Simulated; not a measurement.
A relaxed cell of Hf5Cl2 is given with its symmetry left out. The cell was found from a proposed guess, not taken from experiment.

Level of theory: DFT PBE, scalar-relativistic, plane waves, PAW. Cutoff 420 eV, Γ-centred mesh, Gaussian smearing, no spin polarisation.

```yaml
crystal:
  lattice:
    - [3.29388, 0.00000, 0.00000]
    - [-1.64694, 2.85258, 0.00000]
    - [0.00000, 0.00000, 35.26312]
  atoms:
    - { symbol: Hf, position: [0.33333, 0.66667, 0.11015] }
    - { symbol: Hf, position: [0.33333, 0.66667, 0.25000] }
    - { symbol: Hf, position: [0.00000, 0.00000, 0.17845] }
    - { symbol: Hf, position: [0.33333, 0.66667, 0.38985] }
    - { symbol: Hf, position: [0.00000, 0.00000, 0.32155] }
    - { symbol: Hf, position: [0.66667, 0.33333, 0.88985] }
    - { symbol: Hf, position: [0.00000, 0.00000, 0.82155] }
    - { symbol: Hf, position: [0.66667, 0.33333, 0.61015] }
    - { symbol: Hf, position: [0.66667, 0.33333, 0.75000] }
    - { symbol: Hf, position: [0.00000, 0.00000, 0.67845] }
    - { symbol: Cl, position: [0.66667, 0.33333, 0.05921] }
    - { symbol: Cl, position: [0.66667, 0.33333, 0.44079] }
    - { symbol: Cl, position: [0.33333, 0.66667, 0.94079] }
    - { symbol: Cl, position: [0.33333, 0.66667, 0.55921] }
```

The zero of energy is the elements' standard structures at the same level (Cl₂ as a molecule); no fitted shifts are applied.

Q: Find its symmetry and describe it.

A: P6_3/mmc (No. 194). Conventional cell: a = 3.294 Å, c = 35.263 Å. Hf on a site of symmetry 3m has 3 Cl at 2.62 Å, 3 Hf at 3.07 Å and 6 Hf at 3.29 Å; Hf on a site of symmetry -6m2 has 12 Hf at 3.16–3.29 Å; around Hf on a second site of symmetry 3m lie 12 Hf at 3.07–3.29 Å; Cl has 3 Hf at 2.62 Å and 6 Cl at 3.29 Å.

Q: How far does it lie from the elements in energy?

A: −0.69 eV/atom. Whether it is stable depends on the other phases of the system, which aren't compared here.

Q: Is it a metal?

A: Yes, bands cross the Fermi level on the 12×12×1 mesh.

The last run used a 12×12×1 mesh (in the run's order of axes) for its 14-atom cell and Gaussian smearing of 0.10 eV. Spin–orbit coupling, which can matter for Hf, is left out. A later test with randomly moved atoms came back to the same energy, though modes that don't fit the test's cell weren't probed.

Timing: of two of the runs behind this (PBE cell relaxation; inputs of 14 atoms), the shorter took 84 s of wall time and the longer 5.7 min, on one thread of Intel Xeon 6975P-C (Granite Rapids). Launch command: `dft run input.yaml --threads 1 --pin off --max-ram 2560MiB --backend cpu --events-out ev --progress --plain --runs-dir out`. The hosts were shared, and the program was a development build.
